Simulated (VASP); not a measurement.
# PbS2 (Fm-3m) in VASP: further runs

One crystal, PbS2, is run at these levels: HSE06, PBEsol, PBE-based screened hybrid; tasks: single point.

All numbers are computed with VASP 6.6.1; they aren't measurements. Logs are shortened: lines on timing, memory, paths and dates and some standing lists are left out, and cuts for length are marked.

### 1 The structure

Symmetry: Fm-3m, No. 225, cubic system. The conventional cell has a = 6.730 Å, b = 6.730 Å, c = 6.730 Å, α = 90.00°, β = 90.00°, γ = 90.00°. Pb (site symmetry m-3m) is surrounded by 8 S at 2.91 Å. Around S (site symmetry -43m) lie 4 Pb at 2.91 Å.

The cell was built by a generator and needn't be a form met in nature.

### 2 Single point, HSE06

File POSCAR:

```
PbS2
1.0
    0.0000000000      3.3652050266      3.3652050266
    3.3652050266      0.0000000000      3.3652050266
    3.3652050266      3.3652050266      0.0000000000
Pb S
1 2
Direct
    0.0000000000      0.0000000000      0.0000000000
    0.2500000000      0.2500000000      0.2500000000
    0.7500000000      0.7500000000      0.7500000000
```

File INCAR.step1:

```
PREC = Accurate ; ENCUT = 520
EDIFF = 1E-5 ; ISMEAR = -1
SIGMA = 0.02 ; LREAL = F
LASPH = T ; NELM = 100
ALGO = Normal ; ISIF = 2
LWAVE = T ; NBANDS = 20
GGA = PE
```

File INCAR.step2:

```
PREC = Accurate ; ENCUT = 520
EDIFF = 1E-6 ; ISMEAR = -1
SIGMA = 0.02 ; LREAL = F
LASPH = T ; NELM = 100
ALGO = Normal ; ISIF = 2
LWAVE = F ; LCHARG = T
GGA = PE ; LHFCALC = T
HFSCREEN = 0.2079 ; PRECFOCK = Normal
LELF = T ; LVHAR = T
NBANDS = 20 ; ISTART = 1
```

File KPOINTS:

```
regular mesh
0
Gamma
  4 4 4
```

Potentials or basis: VASP PAW PBE potentials, release 64 (Pb_d, S).

Launch:

```
> cat potpaw_PBE.64/Pb_d/POTCAR potpaw_PBE.64/S/POTCAR > POTCAR
> cp INCAR.step1 INCAR
> mpirun -np 1 vasp_std > vasp.out
> cp INCAR.step2 INCAR
> mpirun -np 1 vasp_std > vasp.out
```

OUTCAR:

```text
PREC = Accurate
   ENCUT = 520
   EDIFF = 1E-6
   ISMEAR = -1
   LREAL = F
   LASPH = T
   NELM = 100
   ISIF = 2
   GGA = PE
   LHFCALC = T
   HFSCREEN = 0.2079
   PRECFOCK = Normal
   ISTART = 1

 ion  position               nearest neighbor table
   1  0.000  0.000  0.000-   3 2.91   3 2.91   3 2.91   2 2.91   3 2.91   2 2.91   2 2.91   2 2.91

   2  0.250  0.250  0.250-   1 2.91   1 2.91   1 2.91   1 2.91
   3  0.750  0.750  0.750-   1 2.91   1 2.91   1 2.91   1 2.91

  LATTYP: Found a face centered cubic cell.
 ALAT       =     6.7304100532

  Lattice vectors:

 A1 = (   0.0000000000,   3.3652050266,   3.3652050266)
 A2 = (   3.3652050266,   0.0000000000,   3.3652050266)
 A3 = (   3.3652050266,   3.3652050266,   0.0000000000)

Analysis of symmetry for initial positions (statically):
=====================================================================
 Subroutine PRICEL returns:
 Original cell was already a primitive cell.

 Routine SETGRP: Setting up the symmetry group for a
 face centered cubic supercell.

 Subroutine GETGRP returns: Found 48 space group operations
 (whereof 48 operations were pure point group operations)
 out of a pool of 48 trial point group operations.

The static configuration has the point symmetry O_h .

Analysis of symmetry for dynamics (positions and initial velocities):
=====================================================================
 Subroutine PRICEL returns:
 Original cell was already a primitive cell.

 Routine SETGRP: Setting up the symmetry group for a
 face centered cubic supercell.

 Subroutine GETGRP returns: Found 48 space group operations
 (whereof 48 operations were pure point group operations)
 out of a pool of 48 trial point group operations.

The dynamic configuration has the point symmetry O_h .

 Subroutine INISYM returns: Found 48 space group operations
 (whereof 48 operations are pure point group operations),
 and found     1 'primitive' translations

----------------------------------------------------------------------------------------

                                     Primitive cell

  volume of cell :      76.2192

  direct lattice vectors                    reciprocal lattice vectors
     0.000000000  3.365205027  3.365205027    -0.148579357  0.148579357  0.148579357
     3.365205027  0.000000000  3.365205027     0.148579357 -0.148579357  0.148579357
     3.365205027  3.365205027  0.000000000     0.148579357  0.148579357 -0.148579357

  length of vectors
     4.759118589  4.759118589  4.759118589     0.257346996  0.257346996  0.257346996

  position of ions in fractional coordinates (direct lattice)
     0.000000000  0.000000000  0.000000000
     0.250000000  0.250000000  0.250000000
     0.750000000  0.750000000  0.750000000

  ion indices of the primitive-cell ions
   primitive index   ion index
                 1           1
                 2           2
                 3           3

----------------------------------------------------------------------------------------

 KPOINTS: regular mesh

Automatic generation of k-mesh.
 Grid dimensions read from file:
 generate k-points for:    4    4    4

 Generating k-lattice:

  Cartesian coordinates                     Fractional coordinates (reciprocal lattice)
    -0.037144839  0.037144839  0.037144839     0.250000000  0.000000000  0.000000000
     0.037144839 -0.037144839  0.037144839     0.000000000  0.250000000  0.000000000
     0.037144839  0.037144839 -0.037144839     0.000000000  0.000000000  0.250000000

  Length of vectors
     0.064336749  0.064336749  0.064336749

  Shift w.r.t. Gamma in fractional coordinates (k-lattice)
     0.000000000  0.000000000  0.000000000

 Subroutine IBZKPT returns following result:
 ===========================================

 Found      8 irreducible k-points:

 Following reciprocal coordinates:
            Coordinates               Weight
  0.000000  0.000000  0.000000      1.000000
  0.250000  0.000000  0.000000      8.000000
  0.500000  0.000000  0.000000      4.000000
  0.250000  0.250000  0.000000      6.000000
  0.500000  0.250000  0.000000     24.000000
 -0.250000  0.250000  0.000000     12.000000
  0.500000  0.500000  0.000000      3.000000
 -0.250000  0.500000  0.250000      6.000000
   k-points           NKPTS =      8   k-points in BZ     NKDIM =     64   number of bands    NBANDS=     20
   number of dos      NEDOS =    301   number of ions     NIONS =      3
   total plane-waves  NPLWV =  46656
   dimension x,y,z NGX =    36 NGY =   36 NGZ =   36
   dimension x,y,z NGXF=    72 NGYF=   72 NGZF=   72
   ions per type =               1   2
   NGX,Y,Z   is equivalent  to a cutoff of  12.58, 12.58, 12.58 a.u.
   NGXF,Y,Z  is equivalent  to a cutoff of  25.15, 25.15, 25.15 a.u.
 SYSTEM =  unknown system
   PREC   = accura    normal or accurate (medium, high low for compatibility)
   ISTART =      1    job   : 0-new  1-cont  2-samecut
   ICHARG =      0    charge: 1-file 2-atom 10-const
   ISPIN  =      1    spin polarized calculation?
   LNONCOLLINEAR =      F non collinear calculations
   LSORBIT =      F    spin-orbit coupling
   LASPH  =      T    aspherical Exc in radial PAW
   ENCUT  =  520.0 eV  38.22 Ry    6.18 a.u.   8.85  8.85  8.85*2*pi/ulx,y,z
   NELM   =    100;   NELMIN=  2; NELMDL=  0     # of ELM steps
   EDIFF  = 0.1E-05   stopping-criterion for ELM
   LREAL  =      F    real-space projection
   EDIFFG = 0.1E-04   stopping-criterion for IOM
   NSW    =      0    number of steps for IOM
   IBRION =     -1    ionic relax: 0-MD 1-quasi-New 2-CG
   NFREE  =      0    steps in history (QN), initial steepest desc. (CG)
   ISIF   =      2    stress and relaxation
   ISYM   =      3    0-nonsym 1-usesym 2-fastsym
   POTIM  = 0.5000    time-step for ionic-motion
   TEBEG  =    0.0;   TEEND  =   0.0 temperature during run
   PSTRESS=    0.0 pullay stress
   NELECT =      26.0000    total number of electrons
   NUPDOWN=      -1.0000    fix difference up-down
   EMIN   =  10.00;   EMAX   =-10.00  energy-range for DOS
   EFERMI =   0.00;   METHOD = LEGACY
   ISMEAR =    -1;   SIGMA  =   0.02  broadening in eV -4-tet -1-fermi 0-gaus
   EFERMI_NEDOS =   21; number of points for ismear=-14 and -15
   IALGO  =     38    algorithm
   IMIX   =      1    mixing-type and parameters
     AMIX     =   0.40;   BMIX     =  1.00
     AMIX_MAG =   1.60;   BMIX_MAG =  1.00
  volume/ion in A,a.u.               =      25.41       171.45
  Fermi-wavevector in a.u.,A,eV,Ry     =   1.143873  2.161606 17.802476  1.308445
  Thomas-Fermi vector in A             =   2.280567
   LORBIT       =      0    0 simple, 1 ext, 2 COOP (PROOUT), +10 PAW based schemes
   GGA     = PE    functional components
   LHFCALC =     T    Hartree Fock is set to
   PRECFOCK=normal    Normal, Fast or Accurate (Low or Medium for compatibility)
   ENCUT4O =  -1.0   cutoff for four orbital integrals eV
   NKREDX  =     1    reduce k-point grid by
   NKREDY  =     1    reduce k-point grid by
   NKREDZ  =     1    reduce k-point grid by
   AEXX    =    0.2500 exact exchange contribution
   HFSCREEN=    0.2079 screening length (either q_TF or 0.3 A-1)
   HFSCREENC=   0.2079 screening length for correlation (either q_TF or 0.3 A-1)
   ENCUTFOCK=  -1.0 apply spherical cutoff to Coloumb kernel
   IVDW    =     0    specifies the selected vdW correction
   LEPSILON=     F    determine dielectric tensor
   LRPA    =     F    only Hartree local field effects (RPA)
 non-spin polarized calculation
  energy-cutoff  :      520.00
  volume of cell :       76.22
 maximum number of plane-waves:      2085
  NGX = 28; NGY = 28; NGZ = 28

 number of electron      26.0000002 magnetization

 Free energy of the ion-electron system (eV)
  ---------------------------------------------------
  ext. energy  EPLUGINS =         0.00000000
  ---------------------------------------------------
  free energy    TOTEN  =       -13.02457076 eV

  energy without entropy =      -13.01665738  energy(sigma->0) =      -13.02061407

 E-fermi :   3.9202     XC(G=0):  -7.7815

 val. band max:        3.7545262712   @ k =  -0.2500   0.2500   0.0000
 cond. band min:       3.9472770533   @ k =   0.5000   0.2500   0.0000
 fundamental gap:      0.1927507821
 Fermi energy:         3.9201547965

 k-point     1 :       0.0000    0.0000    0.0000
  band No.  band energies     occupation
      1     -14.2660      2.00000
      2     -14.2660      2.00000
      3     -14.2660      2.00000
      4     -14.1992      2.00000
      5     -14.1992      2.00000
      6     -11.0798      2.00000
[... 12 lines left out ...]
     19      11.6407      0.00000
     20      12.0605      0.00000

 k-point     2 :       0.2500    0.0000    0.0000
  band No.  band energies     occupation
      1     -14.2926      2.00000
      2     -14.2577      2.00000
      3     -14.2577      2.00000
      4     -14.1985      2.00000
      5     -14.1985      2.00000
      6     -10.6245      2.00000
[... 12 lines left out ...]
     19      12.7660      0.00000
     20      13.5661      0.00000

 k-point     3 :       0.5000    0.0000    0.0000
  band No.  band energies     occupation
      1     -14.3224      2.00000
      2     -14.2512      2.00000
      3     -14.2512      2.00000
      4     -14.1962      2.00000
      5     -14.1962      2.00000
      6      -9.4826      2.00000
[... 12 lines left out ...]
     19      13.5500      0.00000
     20      13.5500      0.00000

 k-point     4 :       0.2500    0.2500    0.0000
  band No.  band energies     occupation
      1     -14.3089      2.00000
      2     -14.2491      2.00000
      3     -14.2491      2.00000
      4     -14.2040      2.00000
      5     -14.1947      2.00000
      6     -10.5084      2.00000
[... 12 lines left out ...]
     19      13.1075      0.00000
     20      14.3257      0.00000

 k-point     5 :       0.5000    0.2500    0.0000
  band No.  band energies     occupation
      1     -14.3189      2.00000
      2     -14.2604      2.00000
      3     -14.2409      2.00000
      4     -14.2037      2.00000
      5     -14.1939      2.00000
      6      -9.6740      2.00000
[... 12 lines left out ...]
     19      13.6015      0.00000
     20      14.5149      0.00000

 k-point     6 :      -0.2500    0.2500    0.0000
  band No.  band energies     occupation
      1     -14.2952      2.00000
      2     -14.2754      2.00000
      3     -14.2480      2.00000
      4     -14.1993      2.00000
      5     -14.1981      2.00000
      6      -9.9398      2.00000
[... 12 lines left out ...]
     19      13.9838      0.00000
     20      14.4463      0.00000

 k-point     7 :       0.5000    0.5000    0.0000
  band No.  band energies     occupation
      1     -14.3522      2.00000
      2     -14.2320      2.00000
      3     -14.2320      2.00000
      4     -14.2092      2.00000
      5     -14.1901      2.00000
      6      -9.6687      2.00000
[... 12 lines left out ...]
     19      12.7348      0.00000
     20      14.0242      0.00000

 k-point     8 :      -0.2500    0.5000    0.2500
  band No.  band energies     occupation
      1     -14.2952      2.00000
      2     -14.2952      2.00000
      3     -14.2319      2.00000
      4     -14.2044      2.00000
      5     -14.1948      2.00000
      6      -9.1516      2.00000
[... 12 lines left out ...]
     19      14.3272      0.00000
     20      14.3272      0.00000

------------------------ aborting loop because EDIFF is reached ----------------------------------------

  FORCE on cell =-STRESS in cart. coord.  units (eV):
  Direction    XX          YY          ZZ          XY          YZ          ZX
  --------------------------------------------------------------------------------------
  -------------------------------------------------------------------------------------
  Total       -1.0778307     -1.0778307     -1.0778307      0.0000000      0.0000000      0.0000000
  in kB      -22.6566935    -22.6566935    -22.6566935      0.0000000      0.0000000      0.0000000
  external PRESSURE =     -22.6566935 kB  Pullay stress =       0.0000000 kB

 VOLUME and BASIS-vectors are now :
 -----------------------------------------------------------------------------
  energy-cutoff  :      520.00
  volume of cell :       76.22
      direct lattice vectors                 reciprocal lattice vectors
     0.000000000  3.365205027  3.365205027    -0.148579357  0.148579357  0.148579357
     3.365205027  0.000000000  3.365205027     0.148579357 -0.148579357  0.148579357
     3.365205027  3.365205027  0.000000000     0.148579357  0.148579357 -0.148579357

 POSITION                                       TOTAL-FORCE (eV/Angst)
 -----------------------------------------------------------------------------------
      0.00000      0.00000      0.00000         0.000000      0.000000      0.000000
      1.68260      1.68260      1.68260         0.000000      0.000000      0.000000
      5.04781      5.04781      5.04781        -0.000000     -0.000000     -0.000000
 -----------------------------------------------------------------------------------
    total drift:                               -0.000001     -0.000002     -0.000001

  FREE ENERGIE OF THE ION-ELECTRON SYSTEM (eV)
  ---------------------------------------------------
  free  energy   TOTEN  =       -13.0245707636 eV

  energy  without entropy=      -13.0166573752  energy(sigma->0) =      -13.02061407
```

Wall time 11 min (1 thread of Intel Xeon 6975P-C (Granite Rapids), shared host); peak memory 0.32 GiB.

What came out:

```
Free energy            : -13.0246 eV
Pressure               : -2.3 GPa
Band gap on the k mesh : none (metal or under the smearing width)
```

Caveat: the k mesh is coarse (spacing up to 0.40 Å⁻¹), so the values aren't converged, least of all with exact exchange; the PAW data sets were made with another functional, which shifts forces and pressure a little. Spin-orbit coupling is left out, which matters for the levels of Pb.

### 3 Single point, PBEsol

File INCAR:

```
SYSTEM = PbS2
PREC     = Accurate       ! precision mode
ENCUT    = 520            ! plane-wave cutoff, eV
EDIFF    = 1E-7           ! SCF threshold, eV
ISMEAR   = -1             ! smearing method
SIGMA    = 0.02           ! smearing width, eV
LREAL    = .FALSE.        ! projectors in reciprocal space
LASPH    = .TRUE.         ! aspherical terms in the spheres
NELM     = 100            ! most SCF steps
ALGO     = Fast           ! electronic algorithm
ISIF     = 2              ! what is computed and relaxed
LWAVE    = .FALSE.        ! write WAVECAR
LCHARG   = .FALSE.        ! write CHGCAR
GGA      = PS             ! functional
NBANDS   = 20             ! bands
```

File KPOINTS:

```
regular mesh
0
G
  4 4 4
  0 0 0
```

POSCAR is that of step 2.

Potentials or basis: VASP PAW PBE potentials, release 64 (Pb_d, S).

Launch:

```
> cat potpaw_PBE.64/Pb_d/POTCAR potpaw_PBE.64/S/POTCAR > POTCAR
> mpirun -np 1 vasp_std > vasp.out
```

Run time: 7.9 s. Hardware: 1 thread of Intel Xeon 6975P-C (Granite Rapids), shared host; peak memory 0.2 GiB.

Results (log left out):

```yaml
Free_energy: -11.9144 eV
Pressure: -1.9 GPa
Band_gap_on_the_k_mesh: none (metal or under the smearing width)
```

Levels at points of the mesh, in eV from the Fermi level:
```
           k point  band 11  band 12  band 13  band 14  band 15  band 16
(0.00, 0.00, 0.00)    -2.18    -1.03    -1.03    -1.03     2.72     2.72
(0.50, 0.00, 0.00)    -2.47    -1.51    -1.51     0.77     4.83     4.83
(0.50, 0.50, 0.00)    -1.03     0.25     0.25     0.50     3.57     6.29
```

Caveat: the k mesh is coarse (spacing up to 0.40 Å⁻¹), so the values aren't converged; the PAW data sets were made with another functional, which shifts forces and pressure a little.

### 4 Single point, PBE-based screened hybrid

POSCAR is that of step 3.

File INCAR.step1:

```
SYSTEM = PbS2
ALGO     = Normal         ! electronic algorithm
EDIFF    = 1E-5           ! SCF threshold, eV
ENCUT    = 520            ! plane-wave cutoff, eV
GGA      = PE             ! functional
ISIF     = 2              ! what is computed and relaxed
ISMEAR   = -1             ! smearing method
LASPH    = .TRUE.         ! aspherical terms in the spheres
LCHARG   = .FALSE.        ! write CHGCAR
LREAL    = .FALSE.        ! projectors in reciprocal space
LWAVE    = .TRUE.         ! write WAVECAR
NBANDS   = 20             ! bands
NELM     = 100            ! most SCF steps
PREC     = Accurate       ! precision mode
SIGMA    = 0.02           ! smearing width, eV
```

File INCAR.step2:

```
SYSTEM = PbS2
AEXX     = 0.5            ! exact-exchange fraction
ALGO     = Normal         ! electronic algorithm
EDIFF    = 1E-6           ! SCF threshold, eV
ENCUT    = 520            ! plane-wave cutoff, eV
GGA      = PE             ! functional
HFSCREEN = 0.5            ! screening, 1/A
ISIF     = 2              ! what is computed and relaxed
ISMEAR   = -1             ! smearing method
ISTART   = 1            
LASPH    = .TRUE.         ! aspherical terms in the spheres
LCHARG   = .FALSE.        ! write CHGCAR
LHFCALC  = .TRUE.         ! exact exchange
LREAL    = .FALSE.        ! projectors in reciprocal space
LWAVE    = .FALSE.        ! write WAVECAR
NBANDS   = 20             ! bands
NELM     = 100            ! most SCF steps
PREC     = Accurate       ! precision mode
PRECFOCK = Normal       
SIGMA    = 0.02           ! smearing width, eV
```

File KPOINTS:

```
k-points
0
G
  4 4 4
  0 0 0
```

Launch:

```
> cat potpaw_PBE.64/Pb_d/POTCAR potpaw_PBE.64/S/POTCAR > POTCAR
> cp INCAR.step1 INCAR
> mpirun -np 1 vasp_std > vasp.out
> cp INCAR.step2 INCAR
> mpirun -np 1 vasp_std > vasp.out
```

It took 15 min on 1 thread of Intel Xeon 6975P-C (Granite Rapids), shared host; peak memory 0.32 GiB.

Results (log left out):

```
Free energy            : -13.1583 eV
Pressure               : -2.9 GPa
Band gap on the k mesh : none (metal or under the smearing width)
```

Levels at points of the mesh, in eV from the Fermi level:
```csv
k point,band 11,band 12,band 13,band 14,band 15,band 16
"(0.00, 0.00, 0.00)",-2.69,-1.33,-1.33,-1.33,3.20,3.20
"(0.50, 0.00, 0.00)",-2.85,-1.90,-1.90,0.91,5.52,5.52
"(0.50, 0.50, 0.00)",-1.02,0.08,0.08,0.39,4.17,7.12
```

Caveat: the k mesh is coarse (spacing up to 0.40 Å⁻¹), so the values aren't converged; the PAW data sets were made with another functional, which shifts forces and pressure a little. The run has no spin-orbit coupling, so splittings on Pb are missing.

### 5 The runs side by side

| level | exchange at q = 0 | grid for exact exchange (PRECFOCK) | screening parameter | share of exact exchange | gap on the mesh (eV) | pressure (GPa) |
| --- | --- | --- | --- | --- | --- | --- |
| HSE06 | truncated | Normal | 0.2079 1/A | - | none | -2.3 |
| PBEsol | - | - | - | - | none | -1.9 |
| PBE-based screened hybrid | truncated | Normal | 0.5 | 0.5 | none | -2.9 |

Alike in all rows: task single point; potentials or basis VASP PAW PBE potentials, release 64 (Pb_d, S); no spin polarisation; cell as given; k mesh 4 × 4 × 4; cutoff (eV) 520; smearing fermi-dirac 0.02 eV; the mesh is coarse, so values aren't converged.

Caveats: all runs use coarse meshes; the PAW data sets were made with another functional, which shifts forces and pressure a little.

Total energies depend on the potentials used, so only differences within one code and one set of settings carry meaning.
